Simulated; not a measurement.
This Mg₃CdSe₄ structure is the end of a relaxation. The cell was found from a structure generator's guess, not taken from experiment.

The calculation used an electronic-structure code, DFT PBE, scalar-relativistic, plane waves, PAW. Cutoff 420 eV, Γ-centred mesh, Gaussian smearing, no spin polarisation.

```xyz
8
Lattice="4.2809 0.0000 0.0000 0.0000 4.2765 6.0316 0.0000 -4.2765 6.0316" Properties=species:S:1:pos:R:3 pbc="T T T"
Mg    0.0000    0.0000   12.0538
Mg    2.1405    2.1211    9.0463
Mg    2.1405   -2.1211    9.0463
Cd    0.0000    0.0000    6.0408
Se    2.1405    0.0000    4.4508
Se    0.0000   -2.1885    7.5756
Se    0.0000    2.1885    7.5756
Se    2.1405    0.0000   10.5584
```

The zero of energy is the elements' standard structures at the same level; no fitted shifts are applied.

(1) Find its symmetry and describe it.

(2) How far does it lie from the elements in energy?

(3) Is it a metal?

(4) From what recipe could a structure generator have reached it?

## Answers

(1) Amm2 (No. 38), with Mg and Cd ordered on zinc blende sites. Conventional cell: a = 4.281 Å, b = 8.553 Å, c = 12.063 Å. Mg on a site of symmetry mm2 is surrounded by 4 Se at 2.60–2.61 Å; Mg on a site of symmetry m has 4 Se at 2.59–2.60 Å; Cd is surrounded by 4 Se at 2.67 Å; around Se on a site of symmetry mm2 lie 2 Mg at 2.59 Å and 2 Cd at 2.67 Å; 2 more sites not described.

(2) −1.098 eV/atom. Whether it is stable depends on the other phases of the system, which aren't compared here.

(3) No, the gap on the 6×4×4 mesh is 1.78 eV.

(4) One such recipe: species swapped into a database cell of Ga4BiAs3 (Amm2, No. 38). Other recipes can lead to the same cell.

The last run used a 6×4×4 mesh (in the run's order of axes) for its 8-atom cell and Gaussian smearing of 0.02 eV. Kohn–Sham gaps at this level usually fall short of measured ones. The reference form of Se is held partly by dispersion forces, which this level lacks. A structure relaxed within its symmetry needn't be a true minimum.

Of two of the runs behind this (PBE cell relaxation; inputs of 8 atoms), the shorter took 17 s of wall time and the longer 93 s, on one thread of Intel Xeon Platinum 8559C (Emerald Rapids). Launch command: `dft run input.yaml --threads 1 --pin off --max-ram 2560MiB --backend cpu --events-out ev --progress --plain --runs-dir out`. The hosts were shared, so the times are rough. The program was a development build.
